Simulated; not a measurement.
Structure search for AlB2As3

These are results of DFT PBE, scalar-relativistic, plane waves, PAW, not measurements. All cells share a 420 eV cutoff and Γ-centred k meshes spaced at most about 0.3 Å⁻¹ (about 0.25 or finer for metals, 2π included). No spin polarisation.

The zero of energy is the elements' standard structures at the same level; no fitted shifts are applied.

All energies are static (0 K, no zero-point motion). Only the structures computed here compete, so a lower one can exist. Kohn–Sham gaps at this level usually fall short of measured ones. The reference form of As is held partly by dispersion forces, which this level lacks.

Invented guesses were relaxed alike, and ends that match in structure were merged. ΔE counts from the first row. Coordination counts As atoms around Al and B (those within 1.25 times the shortest such distance or 1.15 times the sum of covalent radii; a plus sign parts nearer from farther groups; the shortest distance is added where it is long for a bond). The ends were matched against large subsets of the Crystallography Open Database and the Materials Project, so a missing match doesn't prove that a structure is unreported.

| # | reached from | type and space group | atoms | Å³/atom | coordination | ΔE (meV/atom) | gap on mesh (eV) | in databases |
| --- | --- | --- | --- | --- | --- | --- | --- | --- |
| 1 | Al and B ordered on zinc blende sites | I-4m2 (No. 119) | 6 | 16.8 | Al 4, B 4 | 0 | 0.63 | no match |
| 2 | Al and B ordered on zinc blende sites | P3m1 (No. 156) | 6 | 16.9 | Al 4, B 4 | 30 | 0.36 | no match |
| 3 | Al and B ordered on wurtzite sites | P6_3mc (No. 186) | 12 | 16.9 | Al 4, B 4 | 43 | 0.15 | no match |
| 4 | TbCo2Ni3 type (Cmmm) | Cmmm (No. 65) | 6 | 16.0 | Al 8, B 4 from 2.6 Å | 483 | 0.00 | no match |
| 5 | InSn2Te3 type (P-3m1) | P-3m1 (No. 164) | 6 | 14.9 | Al 6 from 2.9 Å, B 3+3 | 520 | 0.00 | no match |
| 6 | random cell | I4/mmm (No. 139) | 6 | 15.1 | Al 12 from 3.2 Å, B 4 | 698 | 0.00 | no match |
| 7 | YbB2Ir3 type (P6/mmm) | P6/mmm (No. 191) | 6 | 15.7 | Al 12 from 3.3 Å, B 6 | 900 | 0.00 | no match |
| 8 | random cell | P4/mmm (No. 123) | 6 | 19.2 | Al 4, B 1 | 1147 | 0.00 | no match |
| 9 | random cell | P6/mmm (No. 191) | 6 | 25.7 | Al 6, B 1 | 1148 | 0.00 | no match |

The lowest: Space group I-4m2 (No. 119), tetragonal, a = 3.578 Å, c = 15.777 Å. Al is surrounded by 4 As at 2.41 Å; B is surrounded by 4 As at 2.13–2.14 Å; As on a site of symmetry 2mm has 2 B at 2.13 Å and 2 Al at 2.41 Å; As on a site of symmetry -4m2 is surrounded by 4 B at 2.14 Å. Its energy over the elements is −0.003 eV/atom. The formation energy is too near zero to say whether this cell lies below the elements. An observed structure of this formula, if there is one, may be missing.

Space group I-4m2 (No. 119). a = 3.578 Å, b = 3.578 Å, c = 15.777 Å, α = 90.00°, β = 90.00°, γ = 90.00°
| atom | site | symmetry | x | y | z |
| --- | --- | --- | --- | --- | --- |
| Al | 2a | -4m2 | 0.0000 | 0.0000 | 0.0000 |
| B | 4e | 2mm. | 0.5000 | 0.5000 | 0.1757 |
| As | 4f | 2mm. | 0.0000 | 0.5000 | 0.3981 |
| As | 2d | -4m2 | 0.5000 | 0.0000 | 0.2500 |

The second: Space group P3m1 (No. 156), trigonal, a = 3.598 Å, c = 9.058 Å. Al is surrounded by 3 As at 2.34 Å and 1 As at 2.49 Å; B on its first site is surrounded by 4 As at 2.08–2.18 Å; around B on its second site lie 4 As at 2.08–2.18 Å; As on its first site is surrounded by 3 B at 2.18 Å and 1 Al at 2.49 Å; 2 more sites not described. Counting As atoms around Al and B, the first and the second both have Al 4, B 4. Shaken at random and relaxed again, row 1 came back. Shaken at random and relaxed again, row 2 came back. Cells without such a test can be saddle points. Some structure types and database cells were kept out of the candidates from the start, so a known form may be missing.
